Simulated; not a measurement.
The numbers come from plane-wave PAW DFT: PBE, no spin polarisation, 420 eV, 9×9×6 Γ-centred k points, gaussian occupations (width 0.0664 eV). Nothing was relaxed.

Computed maps in the lattice plane spanned by a (left to right, 4.23 Å, 13 points from zero) and c (bottom to top, 5.69 Å, 17 points from zero), 90° apart, at height 0.000 along b. The fields are smooth PAW ones with compensation charges, not the true ones near nuclei.

Valence density. Digits on a logarithmic scale: 0 up to 0.03 e/Å³, each further digit a factor of 1.6, 9 from 1.3 e/Å³ up:
```
9997544445799
9986544445689
7765555555567
5554555555455
6655555555556
9875545545578
9996544445699
9997543345799
9997543345799
9996544445699
9875545545578
6655555555556
5554555555455
7765555555567
9986544445689
9997544445799
9997543345799
```

ELF. Ten even steps from '0' (0.20) to '9' (0.78):
```
9961000000169
6520111111025
0001222222100
1011222222110
0001222222100
3200122221002
8840011110048
9971000000179
9971000000179
8840011110048
3200122221002
0001222222100
1011222222110
0001222222100
6520111111025
9961000000169
9971000000179
```

Question: The cell is BiRh. Which atoms lie within 0.2 Å of this plane, and where (fractions of a and c)?

Answer: Rh at (0.00, 0.00), Rh at (0.00, 0.50). The whole cell:
```xyz
4
Lattice="4.2282 0.0000 0.0000 -2.1141 3.6617 0.0000 0.0000 0.0000 5.6876" Properties=species:S:1:pos:R:3 pbc="T T T"
Bi    0.0000    2.4412    1.4219
Bi    2.1141    1.2206    4.2657
Rh    0.0000    0.0000    0.0000
Rh    0.0000    0.0000    2.8438
```

Origin: a known structure type with other elements, at an estimated volume, so it need not be a known compound.

Time and hardware: the run behind this (4 atoms in its input) took 28 s of wall time on one thread (processor not recorded). The program was a development build.
